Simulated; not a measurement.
# Calculated gradients around a point defect for BAs with nitrogen replacing As

Defect: nitrogen replacing As, neutral cell, 54 atoms; a supercell of BAs (zinc blende type, F-43m) built from an entry of the Crystallography Open Database (COD), with the ions relaxed around the defect (PBE).

```cif
data_B27As26N
_symmetry_space_group_name_H-M 'F-43m'
_symmetry_Int_Tables_number 216
_cell_length_a 14.3310
_cell_length_b 14.3310
_cell_length_c 14.3310
_cell_angle_alpha 90.000
_cell_angle_beta 90.000
_cell_angle_gamma 90.000
loop_
_atom_site_label
_atom_site_type_symbol
_atom_site_symmetry_multiplicity
_atom_site_Wyckoff_symbol
_atom_site_fract_x
_atom_site_fract_y
_atom_site_fract_z
B1 B 16 e 0.4299 0.0701 0.4299
B3 B 24 g 0.7500 0.0839 0.7500
B5 B 48 h 0.7501 0.9163 0.5837
B14 B 4 d 0.7500 0.7500 0.7500
B18 B 16 e 0.0833 0.5833 0.9167
N N 4 a 0.5000 0.0000 0.5000
As29 As 48 h 0.6638 0.9988 0.6638
As32 As 16 e 0.8332 0.8332 0.6668
As36 As 16 e 0.1667 0.6667 0.8333
As42 As 24 f 0.0000 0.6669 0.0000
```

One atom of each set is listed; the run and its k-mesh use a cell of 54 atoms with edges of 10.13, 10.13, 10.13 Å.

All values are calculated (DFT, r2SCAN, plane waves and PAW, scalar-relativistic, 500 eV cutoff, Γ-centred 2×2×2 k-points, Fermi–Dirac smearing 0.01 eV), not measured.

Conventions: |V_zz| ≥ |V_yy| ≥ |V_xx|, η = (V_xx − V_yy)/V_zz, C_Q = eQV_zz/h.

Moments used: Q(14N) = 20.44 mb; Q(11B) = 40.59 mb; Q(75As) = 311.0 mb.

**Question.** What gradients do the nuclei at and around the defect feel?

**Answer.** The run is not spin-polarised.

```
site  atoms alike  distance (Å)  to the next image (Å)  V_zz (10²¹ V/m²)     η  C_Q (MHz)
   N            1          0.00                  10.13              0.00     –          0
  B1            4          1.74                   8.77              0.43  0.00      0.424
As29           12          3.32                   6.81              3.70  0.61       27.8
  B5           12          3.97                   7.06             0.058  0.01      0.057
As42            6          4.77                   7.55             0.070  0.91      0.525
  B3            6          5.21                   5.21              0.35  0.77      0.345
As36            4          5.85                   5.85              0.11  0.00      0.809
As32            4          5.85                   5.85             0.041  0.00      0.311
 B14            1          6.21                   6.21              0.00     –          0
 B18            4          6.21                   6.21             0.020  0.00      0.020
```

In the pure host every site is cubic and has no gradient, so all of these come from the defect and its images; values under about 0.05 can also be noise of the relaxation.

The impurity has 4 B at 1.74 Å.

The defect repeats with the cell of 54 atoms, so it feels its images. B3, As36, As32, B14 and B18 lie about as near to a second image as to the first, so V_zz and η there (zeros too) aren't those beside a lone defect. The relaxation keeps the site symmetry -43m of the start, so the impurity can't leave its site; a start off the site could end lower. Where η is near 1 the sign of V_zz means little.

Timing: the run behind this (54 atoms in its input) took 2.9 min (wall time) on one thread of Arm Neoverse V1. Command: `dft run input.yaml --threads 1 --pin off --max-ram 3072MiB --backend cpu --events-out ev --progress --plain --runs-dir out`. The machine was shared with other jobs. The program was a development build.
